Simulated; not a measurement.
Computed with DFT PBE, scalar-relativistic, plane waves, PAW, and for the lanthanide a 4f-in-core norm-conserving potential. All cells share a 770 eV cutoff and Γ-centred k meshes spaced about 0.3 Å⁻¹ or finer (0.25 for metals, 2π included). No spin polarisation.

All energies are static (0 K, no zero-point motion).

Compare these two cells of ErTl₂Cl₂, each relaxed at this level.

A.

```cif
data_structure
_symmetry_space_group_name_H-M 'P-3m1'
_symmetry_Int_Tables_number 164
_cell_length_a 3.5598
_cell_length_b 3.5598
_cell_length_c 14.1160
_cell_angle_alpha 90.000
_cell_angle_beta 90.000
_cell_angle_gamma 120.000
_cell_volume 154.92
loop_
_atom_site_label
_atom_site_type_symbol
_atom_site_symmetry_multiplicity
_atom_site_Wyckoff_symbol
_atom_site_fract_x
_atom_site_fract_y
_atom_site_fract_z
_atom_site_occupancy
Er1 Er 1 a 0.00000 0.00000 0.00000 1
Tl1 Tl 2 d 0.66667 0.33333 0.60476 1
Cl1 Cl 2 d 0.66667 0.33333 0.12222 1
```

B.

```cif
data_structure
_symmetry_space_group_name_H-M 'P4/mmm'
_symmetry_Int_Tables_number 123
_cell_length_a 5.1336
_cell_length_b 5.1336
_cell_length_c 6.5328
_cell_angle_alpha 90.000
_cell_angle_beta 90.000
_cell_angle_gamma 90.000
_cell_volume 172.17
loop_
_atom_site_label
_atom_site_type_symbol
_atom_site_symmetry_multiplicity
_atom_site_Wyckoff_symbol
_atom_site_fract_x
_atom_site_fract_y
_atom_site_fract_z
_atom_site_occupancy
Er1 Er 1 c 0.50000 0.50000 0.00000 1
Tl1 Tl 1 b 0.00000 0.00000 0.50000 1
Tl2 Tl 1 d 0.50000 0.50000 0.50000 1
Cl1 Cl 2 f 0.50000 0.00000 0.00000 1
```

Task: Which is lower in energy, and by how much?

Result: A is lower, by 104 meV/atom. A has space group P-3m1 (No. 164), 31.0 Å³/atom and no gap on its mesh; B has space group P4/mmm (No. 123), 34.4 Å³/atom and no gap. Counting Cl atoms around Er and Tl (those within 1.25 times the shortest such distance or 1.15 times the sum of covalent radii, 1.27 where that leaves under three; the shortest distance is added where it exceeds 1.18 times the sum of covalent radii), A has Er 6, Tl 3 from 4.4 Å and B has Er 4, Tl 8 from 4.2 Å. Both come from trial cells of a structure search.

No dispersion correction is applied, so the spacing and binding between layers, chains or molecules are poorly described (P-3m1), and this can change margins and order among such cells. These runs have no spin–orbit coupling, which can matter for Tl. In P-3m1, P4/mmm an odd number of valence electrons (the lanthanide is held trivalent, its 4f shell in the core) allows no gap without spin; another valence of the lanthanide, a larger cell or a magnetic state could open one. With atoms moved at random, A ended within 5 meV/atom of its own energy, in a cell of lower symmetry. Other cells relaxed within their symmetry can be saddle points.

The lanthanide is trivalent by construction, without f bands, f moments or other valences.

Wall-clock times, where recorded: PBE cell relaxation (2 runs, 5 atoms), 3.9 to 5.9 min each on one thread; PBE phonon run, 14 min on 3 threads. They ran on Arm Neoverse V2. Launch command of the longest: `dft run input.yaml --threads 3 --pin off --max-ram 8448MiB --backend cpu --events-out ev --progress --plain --runs-dir out`. The times give a sense of scale, and aren't a controlled comparison. The hosts were shared, so the times are rough. The program was a development build.
